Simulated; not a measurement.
Cu started on a Mg site in zincblende MgS, 64 atoms, charge −1

All numbers come from an electronic-structure code (PAW, plane waves, no spin–orbit coupling) at the single k point (¼, ¼, ¼) without its symmetry partners. The atoms were relaxed with PBEsol in a fixed cell; other functionals are single points on those atoms unless said otherwise. The valence top and gap of the host come from its small cell on a dense mesh, with the band extrema sought between the mesh points, lined up by the mean potential, PBEsol gap 3.32 eV, HSE06 gap 4.56 eV. The charge correction uses an assumed dielectric constant of 8.

Cell: a = 11.303 Å, b = 11.303 Å, c = 11.303 Å, α = 90.00°, β = 90.00°, γ = 90.00°.

Nearest atoms after relaxation, from the placed atom (for vacancies from the middle of the vacant sites): S at 2.33 Å, S at 2.33 Å, S at 2.33 Å, S at 2.33 Å.

Chemical potentials μ are those of reference phases of the elements at zero temperature by the same functional (the usual solids, diamond for C, grey Sn, and the molecules H2, N2, O2, F2, Cl2, Br2 and S8).

```
functional  E(defect) − E(host) − Σ nμ + q·E_VBM (eV)  monopole (eV)  alignment (eV)  formation energy at E_F = VBM (eV)  moment (μB)              wall time, shared host
    PBEsol                                       4.50           0.23           -0.11                                4.62  0 (no spin)  4.1 s on NVIDIA GB200 (relaxation)
     HSE06                                       5.12           0.23           -0.10                                5.25  0 (no spin)                17 s on NVIDIA GB200
```

**Question.** How does the monopole term follow by hand for this cubic cell?

**Answer.** q²·α·e²/(4πε₀)/(2εL) with the Madelung constant α = 2.837 and e²/4πε₀ = 14.40 eV·Å: 1 × 2.837 × 14.40 / (2 × 8 × 11.303) = 0.23 eV.

HSE06 one-electron levels near the gap (the ten most localised at most), from the host's valence top, not corrected for the charge's images:

```csv
level (eV),spin,filling,atoms sharing it,element of the atom with most weight
-0.24,both,2.00,28.8,spread
-0.19,both,2.00,35.1,spread
-0.19,both,2.00,35.1,spread
0.58,both,2.00,2.0,Cu
0.58,both,2.00,2.0,Cu
1.31,both,2.00,2.7,Cu
1.34,both,2.00,2.9,Cu
1.34,both,2.00,2.9,Cu
```

All elements are taken at their own reference at once; growth conditions shift these energies, within the limits that competing phases set.

The runs had no spin; a d shell or close levels can favour a state with a moment.

One k point and a cell of this size can leave errors of several tenths of an eV in such numbers.
